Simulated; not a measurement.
From the elastic tensor of MgZr2N2 to moduli and sound speeds

Level of theory: DFT PBE, scalar-relativistic, plane waves, PAW. Settings: 420 eV plane-wave cutoff, Γ-centred 14×14×14 mesh, Gaussian smearing of 0.10 eV. No spin polarisation.

Space group I4/mmm (No. 139), tetragonal, a = 3.239 Å, c = 13.338 Å. Mg has 2 N at 2.21 Å and 8 Zr at 3.20 Å; Zr is surrounded by 5 N at 2.22–2.29 Å, 8 Zr at 3.17–3.24 Å and 4 Mg at 3.20 Å; N is surrounded by 1 Mg at 2.21 Å and 5 Zr at 2.22–2.29 Å.

It was reached by relaxing an invented guess, and it needn't be the stable form of this composition. In a metal, frequencies and elastic constants depend on the k mesh and the smearing, soft modes and shear constants most.

Relaxed-ion constants (GPa, on the Cartesian axes of the calculation):
```
329.5 125.1  69.6   0.0   0.0   0.0
125.1 329.5  69.6   0.0   0.0   0.0
 69.5  69.5 199.1   0.0   0.0   0.0
  0.0   0.0   0.0  76.4   0.0   0.0
  0.0   0.0   0.0   0.0  76.4   0.0
  0.0   0.0   0.0   0.0   0.0 151.9
```

Density 5.572 g/cm³; 5 atoms in 69.97 Å³.

```
Bulk modulus, Voigt / Reuss / Hill          : 154.1 / 140.7 / 147.4 GPa
Shear modulus, Voigt / Reuss / Hill         : 100.5 / 92.6 / 96.6 GPa
Young's modulus                             : 238 GPa
Poisson ratio                               : 0.231
Pugh ratio B/G                              : 1.53 (under 1.75, the rule of thumb for brittle)
Universal anisotropy index                  : 0.52
Longitudinal and transverse sound speeds    : 7040 and 4163 m/s
Debye temperature from the mean sound speed : 570 K
```

Timing: the PBE elastic-constant run behind this (5 atoms in its input) needed 45 min on one thread of Arm Neoverse V1, with a peak memory of 1.4 GiB. Launch command: `dft run input.yaml --threads 1 --pin off --max-ram 2560MiB --backend cpu --events-out ev --progress --plain --runs-dir out`. The host was shared with other jobs. The program was a development build.
